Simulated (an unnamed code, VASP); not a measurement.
# SiC in two plane-wave programs

Aim: how closely do two programs agree when they are given the same cell, functional and k mesh? The cell is generated by rule, not measured, and may not be a known phase. The cell comes out of the VASP series on this material, whose earlier steps may have relaxed, scaled or displaced it; both programs get it as it stands.

Program: the unnamed code. Level of theory: plane waves, with VASP 6.6.1 beside it; single point at PBE and band structure at PBE. Results are calculated unless marked as measured.

## (1) Starting point

Symmetry: Imm2, No. 44, orthorhombic system. The conventional cell has a = 3.069 Å, b = 3.221 Å, c = 4.555 Å, α = 90.00°, β = 90.00°, γ = 90.00°. Si has 4 C at 1.92 to 1.96 Å nearest. Nearest to C lie 4 Si at 1.92 to 1.96 Å. Farther neighbours are not listed.

Structure file:

```cif
data_structure
_symmetry_space_group_name_H-M 'Imm2'
_symmetry_Int_Tables_number 44
_cell_length_a 3.0689
_cell_length_b 3.2206
_cell_length_c 4.5546
_cell_angle_alpha 90.000
_cell_angle_beta 90.000
_cell_angle_gamma 90.000
_cell_volume 45.02
loop_
_atom_site_label
_atom_site_type_symbol
_atom_site_symmetry_multiplicity
_atom_site_Wyckoff_symbol
_atom_site_fract_x
_atom_site_fract_y
_atom_site_fract_z
_atom_site_occupancy
Si1 Si 2 a 0.00000 0.00000 0.99860 1
C1 C 2 b 0.50000 0.00000 0.25140 1
```

## (2) VASP: single point, PBE

With cell and atoms fixed, the geometry can't cause a difference; cores, projectors, grids and the points listed under the comparison can.

Lines of VASP's logs that name or quote its potential files are left out.

Input file INCAR:

```
SYSTEM = SiC
PREC = Normal
ENCUT = 440
EDIFF = 1E-06
NELM = 120
ISMEAR = 0
SIGMA = 0.03
LREAL = .FALSE.
ALGO = Normal
GGA = PE
NBANDS = 14
LORBIT = 11
LWAVE = .FALSE.
LCHARG = .FALSE.
KPAR = 4
```

Input file POSCAR:

```
SiC
1.0
    3.2206073520      0.0000000000      0.0000000000
    0.0000000000      4.5546265962      0.0000000000
    0.0000000000      0.0000000000      3.0688506619
Si C
2 2
Direct
    0.0000000000      0.0013993093      0.0000000000
    0.5000000000      0.5013993093      0.5000000000
    0.0000000000      0.7486006907      0.5000000000
    0.5000000000      0.2486006907      0.0000000000
```

Input file KPOINTS:

```
Automatic mesh
0
Gamma
14 10 14
0 0 0
```

Potentials, in the order of the species: Si and C (PBE family, release 64).

Command:

```
> mpirun -np 4 vasp_std
```

Numbers of over 12 decimals in the logs are rounded to 6 here.

What it wrote:

```text
[banner, memory and clock lines left out]
running    4 mpi-ranks, on    1 nodes
 distrk:  each k-point on    1 cores,    4 groups
 distr:  one band on    1 cores,    1 groups

 POSCAR found type information on POSCAR SiC
 POSCAR found :  2 types and       4 ions
 LDA part: xc-table for (Slater+PW92), standard interpolation
 POSCAR, INCAR and KPOINTS ok, starting setup
 FFT: planning ... GRIDC
 FFT: planning ... GRID_SOFT
 FFT: planning ... GRID
 WAVECAR not read
 entering main loop
       N       E                     dE             d eps       ncg     rms          rms(c)
DAV:   1     0.231918121737E+02    0.23192E+02   -0.63895E+03 10792   0.859E+02
DAV:   2    -0.305015561110E+02   -0.53693E+02   -0.48974E+02 15130   0.156E+02
DAV:   3    -0.331653412915E+02   -0.26638E+01   -0.26505E+01 14646   0.330E+01
DAV:   4    -0.331925159098E+02   -0.27175E-01   -0.27167E-01 12372   0.396E+00
DAV:   5    -0.331929214062E+02   -0.40550E-03   -0.40543E-03 14628   0.451E-01    0.113E+01
DAV:   6    -0.299636869081E+02    0.32292E+01   -0.82541E+00 13668   0.170E+01    0.499E+00
DAV:   7    -0.299309683997E+02    0.32719E-01   -0.85469E-01 13956   0.562E+00    0.232E+00
DAV:   8    -0.299161948967E+02    0.14774E-01   -0.44724E-02 12630   0.146E+00    0.526E-01
DAV:   9    -0.299150583629E+02    0.11365E-02   -0.69997E-03 14250   0.575E-01    0.134E-01
DAV:  10    -0.299153276399E+02   -0.26928E-03   -0.95582E-04 13650   0.199E-01    0.597E-02
DAV:  11    -0.299153491161E+02   -0.21476E-04   -0.12397E-04 13740   0.790E-02    0.143E-02
DAV:  12    -0.299153495562E+02   -0.44008E-06   -0.60517E-06 13056   0.180E-02
   1 F= -.29915350E+02 E0= -.29915350E+02  d E =-.304507E-12
```

Parts of OUTCAR (step 2):

```text
ion  position               nearest neighbor table
   1  0.000  0.001  0.000-   3 1.92   3 1.92   4 1.96   4 1.96
   2  0.500  0.501  0.500-   4 1.92   4 1.92   3 1.96   3 1.96
   3  0.000  0.749  0.500-   1 1.92   1 1.92   2 1.96   2 1.96
   4  0.500  0.249  0.000-   2 1.92   2 1.92   1 1.96   1 1.96

  LATTYP: Found a simple orthorhombic cell.
 ALAT       =     3.0688506619
 B/A-ratio  =     1.0494506598
 C/A-ratio  =     1.4841473561

 Subroutine GETGRP returns: Found  4 space group operations
 (whereof  4 operations were pure point group operations)

The static configuration has the point symmetry C_2v.

 Found    384 irreducible k-points:

   k-points           NKPTS =    384   k-points in BZ     NKDIM =    384   number of bands    NBANDS=     14

   dimension x,y,z NGX =    18 NGY =   24 NGZ =   16
   dimension x,y,z NGXF=    36 NGYF=   48 NGZF=   32

   ENCUT  =  440.0 eV  32.34 Ry    5.69 a.u.   5.51  7.79  5.25*2*pi/ulx,y,z

   NELECT =      16.0000    total number of electrons

 k-points in reciprocal lattice and weights: Automatic mesh
   0.00000000  0.00000000  0.00000000       0.001
   0.07142857  0.00000000  0.00000000       0.001
   0.14285714  0.00000000  0.00000000       0.001
   0.21428571  0.00000000  0.00000000       0.001
   0.28571429  0.00000000  0.00000000       0.001
   0.35714286  0.00000000  0.00000000       0.001
   0.42857143  0.00000000  0.00000000       0.001
   0.50000000  0.00000000  0.00000000       0.001
   0.00000000  0.10000000  0.00000000       0.001
[...]
0.42857143  0.50000000  0.50000000       0.001
   0.50000000  0.50000000  0.50000000       0.001

 average (electrostatic) potential at core
       1 -81.5123       2 -81.5123       3 -45.9620       4 -45.9620

 E-fermi :   7.5760

 k-point     1 :       0.0000    0.0000    0.0000
  band No.  band energies     occupation
    ...
      4       3.9617      2.00000
      5       4.7267      2.00000
      6       7.0636      2.00000
      7       7.0662      2.00000
      8       7.4511      2.00000
      9       8.6592      0.00000
     10      11.6272      0.00000
     11      12.1561      0.00000
     12      13.4332      0.00000
     13      14.2868      0.00000
    ...

 k-point     2 :       0.0714    0.0000    0.0000
  band No.  band energies     occupation
    ...
      4       3.6150      2.00000
      5       4.7697      2.00000
      6       6.7159      2.00000
      7       6.9254      2.00000
      8       7.4428      2.00000
      9       9.0211      0.00000
     10      11.8274      0.00000
     11      12.4709      0.00000
     12      13.4403      0.00000
     13      14.3715      0.00000
    ...

 k-point     3 :       0.1429    0.0000    0.0000
  band No.  band energies     occupation
    ...
      4       2.8798      2.00000
      5       4.8968      2.00000
      6       5.8982      2.00000
      7       6.5162      2.00000
      8       7.4116      2.00000
      9       9.7581      0.00000
     10      12.4840      0.00000
     11      13.1471      0.00000
     12      13.4879      0.00000
     13      14.5724      0.00000
    ...

  Total       -5.9046397     -4.8698880     -0.0524978      0.0000000      0.0000000      0.0000000
  in kB     -210.1540041   -173.3258132     -1.8684677      0.0000000      0.0000000      0.0000000
  external PRESSURE =    -128.4494283 kB  Pullay stress =       0.0000000 kB

  energy-cutoff  :      440.00
  volume of cell :       45.02
      direct lattice vectors                 reciprocal lattice vectors
     3.220607352  0.000000000  0.000000000     0.310500440  0.000000000  0.000000000
     0.000000000  4.554626596  0.000000000     0.000000000  0.219556967  0.000000000
     0.000000000  0.000000000  3.068850662     0.000000000  0.000000000  0.325854892

 POSITION                                       TOTAL-FORCE (eV/Angst)
 -----------------------------------------------------------------------------------
      0.00000      0.00637      0.00000        -0.000000      0.000282     -0.000000
      1.61030      2.28369      1.53443        -0.000000      0.000282     -0.000000
      0.00000      3.40960      1.53443         0.000000     -0.000282      0.000000
      1.61030      1.13228      0.00000         0.000000     -0.000282      0.000000
 -----------------------------------------------------------------------------------
    total drift:                                0.000000      0.000079     -0.000001

  FREE ENERGIE OF THE ION-ELECTRON SYSTEM (eV)
  ---------------------------------------------------
  free  energy   TOTEN  =       -29.9153495562 eV

  energy  without entropy=      -29.9153495562  energy(sigma->0) =      -29.91534956

 total charge
# of ion       s       p       d       tot
------------------------------------------
    1        0.703   0.911   0.000   1.614
    2        0.703   0.911   0.000   1.614
    3        0.832   1.632   0.000   2.464
    4        0.832   1.632   0.000   2.464
--------------------------------------------------
tot          3.070   5.086   0.000   8.156

[... 3 further parts left out ...]
```

The gap is read on the k-mesh alone, so it is an upper bound where the band edges lie off the mesh.

## (3) the unnamed code: single point, PBE

The unnamed code runs on its default PAW (the set named soft_2) files.

The same cell, functional, mesh and smearing now go to the unnamed code, which takes its cutoff from its data sets.

Input file input.yaml:

```yaml
crystal:
  lattice:
    - [3.220607352, 0.0, 0.0]
    - [0.0, 4.5546265962, 0.0]
    - [0.0, 0.0, 3.0688506619]
  atoms:
    - { symbol: Si, position: [0.0, 0.0013993093, 0.0] }
    - { symbol: Si, position: [0.5, 0.5013993093, 0.5] }
    - { symbol: C, position: [0.0, 0.7486006907, 0.5] }
    - { symbol: C, position: [0.5, 0.2486006907, 0.0] }
hamiltonian:
  xc: pbe
  pseudopotentials: { kind: paw }
kpoints:
  mp_grid: { grid: [14, 10, 14] }
scf:
  occupations: { method: gaussian, width: 0.03 }
  n_extra_bands: 5
output:
  forces: true
  stress: true
  eigenvalues: true
  write_density: true
  write_potential: true
  elf: true
  volumetric_format: npy
```

Command:

```
> dft run input.yaml --threads 8 --pin off --max-ram 18432MiB --backend cpu --events-out ev --progress --plain --runs-dir out
```

What it wrote:

```text
scf.n_extra_bands = 5 over 8 filled bands (N_el = 16.0): the run solves 13 bands
Engine: dft, aarch64-unknown-linux-gnu
Pseudopotentials: kind: paw
Pseudopotential: Si, paw, valence charge 4, recommended cutoff 420 eV (normal), Si.paw
Pseudopotential: C, paw, valence charge 4, recommended cutoff 420 eV (normal), C.paw
Functional definition: PBE
  parameter kappa = 0.804
  parameter beta = 0.066725
  exchange = pbe_x(kappa = kappa, mu = beta*pi^2/3)
  correlation = pbe_c(beta = beta)
Crystal: 4 atoms, lattice volume = 45.016 Å³
Basis set: ecut = 420 eV, 887 PW (Γ), exchange–correlation on 48×64×48 points (8 copies of the dense FFT grid, shifted against one another)
Bands: 13, of which v1, the nominal top of the filled ones, is band 8 counted from 1 (7 counted from 0)
Symmetry: 8 space group operations
Space group: Imm2 (ITA 44), of the structure as read, at distance tolerance 3.6e-5 Å
k-points: 384 of 1960 (time reversal used)
Non-local potential: Si, projectors of the file, l = 0: 2, l = 1: 2, l = 2: 2
Non-local potential: C, projectors of the file, l = 0: 2, l = 1: 2, l = 2: 1
PAW form: soft (Blöchl's): semilocal exchange-correlation on the pseudo side does not see the compensation charge
PAW one-centre angular grid: Si, 110 points (default); XC on 64 Gauss nodes
PAW one-centre angular grid: C, 110 points (default); XC on 64 Gauss nodes
Initial density: superposition of atomic densities (neutral atoms: chi_scale 0, normalization atom), corrected by the library's trained network
Initial wavefunctions: pseudopotential atomic-orbital guess
Functional: x = pbe(κ = 0.804, μ = 0.219515), c = pbe(β = 0.066725)
SCF iter   1: F=—  HF=-1774.108967 eV  |F-HF|=—  |Δ(HF+E_count)|=         —  Δρ=3.01e-3  dr2=4.84e-3  ethr=1.77e-3  ⟨swp⟩=5.9  Hψ=33219  notcnv=0
preconditioner: auto → none  [insulator: Δε(μ)=1.073 eV  Ē_g=11.865 eV  σ=0.030 eV  W_gap=1.00  n_scr=6 (ndim 8)  ℏωp=22.1 eV  f_vac=0.000  D(μ)=0.00/eV (n_scr^D=0)  ε∞_Penn≈4.5]
SCF iter   2: F=—  HF=-1774.108475 eV  |F-HF|=—  |Δ(HF+E_count)|=   4.92e-4  Δρ=1.16e-3  dr2=4.82e-4  ethr=3.02e-5  ⟨swp⟩=2.7  Hψ=12202  notcnv=0  defer=302
SCF iter   3: F=—  HF=-1774.108411 eV  |F-HF|=—  |Δ(HF+E_count)|=   6.34e-5  Δρ=4.07e-4  dr2=2.56e-5  ethr=3.01e-6  ⟨swp⟩=2.0  Hψ=6994  notcnv=0  defer=302
SCF iter   4: F=—  HF=-1774.108494 eV  |F-HF|=—  |Δ(HF+E_count)|=   8.25e-5  Δρ=4.58e-5  dr2=8.88e-7  ethr=1.60e-7  ⟨swp⟩=2.1  Hψ=7362  notcnv=0  defer=302
iter 5 did not close the SCF: its close was put off for the readings that it lacked (scf_convergence_deferred on its scf_iter line)
SCF iter   5: F=-1774.108494 eV  HF=-1774.108494 eV  |F-HF|=1.01e-8  |Δ(HF+E_count)|=   3.00e-7  Δρ=5.53e-6  dr2=8.29e-9  ethr=5.55e-9  ⟨swp⟩=2.0  Hψ=6994  notcnv=0  defer=302
SCF iter   6: F=-1774.108494 eV  HF=-1774.108494 eV  |F-HF|=1.91e-10  |Δ(HF+E_count)|=   1.35e-8  Δρ=6.65e-7  dr2=1.24e-10  ethr=5.18e-11  ⟨swp⟩=8.5  Hψ=33854  notcnv=0
SCF 1 converged in 6 iterations: F = -1774.108494 eV  dr2 = 1.24e-10
  greatest PAW one-centre occupation: 0.637 electrons in one spin orbital (limit 2), on the C atom at site 3 (counted from 0), in its partial waves of l = 0
SCF converged after 6 iterations
Free energy (F): -1774.108494 eV
Harris-Foulkes:  -1774.108494 eV  (|F-HF|=1.91e-10)
Internal energy: -1774.108494 eV  (E = F + TS)
E sigma→0 (E₀):  -1774.108494 eV
Fermi energy:    9.263386 eV
--- Per-component energies (eV) ---
  E_band       = 44.464753
  E_kinetic    = 262.695242
  E_local      = -219.243638  (includes V_loc(G=0)·N_el)
  E_nonlocal   = 101.826041
  E_hartree    = 65.864101
  E_xc         = -208.078605
  E_vxc        = -214.917050  (∫ρ·V_xc dr)
  E_paw        = -1223.413117  (= ΣΔE_a)
  E_vpaw       = -17.624012  (= ΣTr[D̂ρ^β])
  E_aug_tail   = 0.000026  (compensation charges beyond the density's cutoff)
  E_ewald      = -553.758544
  E_smearing   = -0.000000  (= −TS)
  E_closure    = 0.000000  (closes the sum)
  Σ components = -1774.108494   (vs F -1774.108494, Δ=0.00e0)
--- Forces (eV/Å), atoms counted from 1 ---
  atom   1  Si     0.00000000    -0.00024576     0.00000000
  atom   2  Si     0.00000000    -0.00024576     0.00000000
  atom   3  C     -0.00000000     0.00023848    -0.00000000
  atom   4  C     -0.00000000     0.00023848    -0.00000000
  max |Σ_I F_I| component: 1.46e-5 eV/Å
--- Stress (GPa, compression-positive) ---
      -20.707767       0.000000       0.000000
        0.000000     -17.060428      -0.000000
        0.000000      -0.000000       0.036930
  P = ⅓ Tr σ = -12.5771 GPa (-125.771 kbar)
--- Band table (eV; the first three rows and the last of 384) ---
  k-point 0: bands = [... 4 lower, 5.9873, 8.3269, 8.3308, 8.7100, 9.9235, 12.8909, 13.4080, 14.6986, ... 1 higher]
  k-point 1: bands = [... 4 lower, 5.5620, 8.2163, 8.3305, 8.3650, 10.1434, 13.2997, 13.5060, 14.7471, ... 1 higher]
  k-point 2: bands = [... 4 lower, 5.4297, 7.5134, 7.8954, 8.3214, 10.5637, 13.7275, 14.3967, 14.8890, ... 1 higher]
  k-point 383: bands = [... 4 lower, 3.8771, 3.8771, 4.0931, 4.0931, 13.3423, 13.3423, 16.8057, 16.8057, ... 1 higher]
```

It took 3.8 s on 8 threads of Arm Neoverse V2, shared host; peak memory 0.59 GiB.

In the SCF lines HF is the Harris–Foulkes energy and dr2 the Hartree energy of the density residual, in eV; the loop may stop once dr2 is under the threshold and the program's other checks hold. Hψ counts applications of the Hamiltonian.

The run ends at a pressure of -12.58 GPa, with forces up to 2.5e-4 eV/Å.

## (4) Differences

Known differences besides the PAW data sets themselves: the cutoff is 420 eV in the unnamed code and 440 eV in VASP (PREC = Normal); VASP leaves aspherical gradient terms in its spheres out (LASPH is not set), the unnamed code keeps them. Total energies have different zeros and are not compared.

The two programs side by side:

```csv
quantity,unnamed code,VASP,difference
pressure (GPa),-12.58,-12.84,+0.27
gap on the k mesh (eV),1.107,1.102,+0.005
```

The unnamed code's pressure holds a Pulay correction of 0.26 GPa; VASP's holds none.

(Part 1 of 2 ends here.)

[Lines on the potential files, build, host, timing and source positions are cut from VASP's logs without a mark.]

[Logs are printed without paths, hosts, clocks, repeated set-up lines and the standing remarks that a program may print on its own settings, such as how far it seeks lower states.]

[Hosts, paths, dates, database ids (printed as entryN), source tags and the programs' standing remarks are cut or masked in the printed files.]
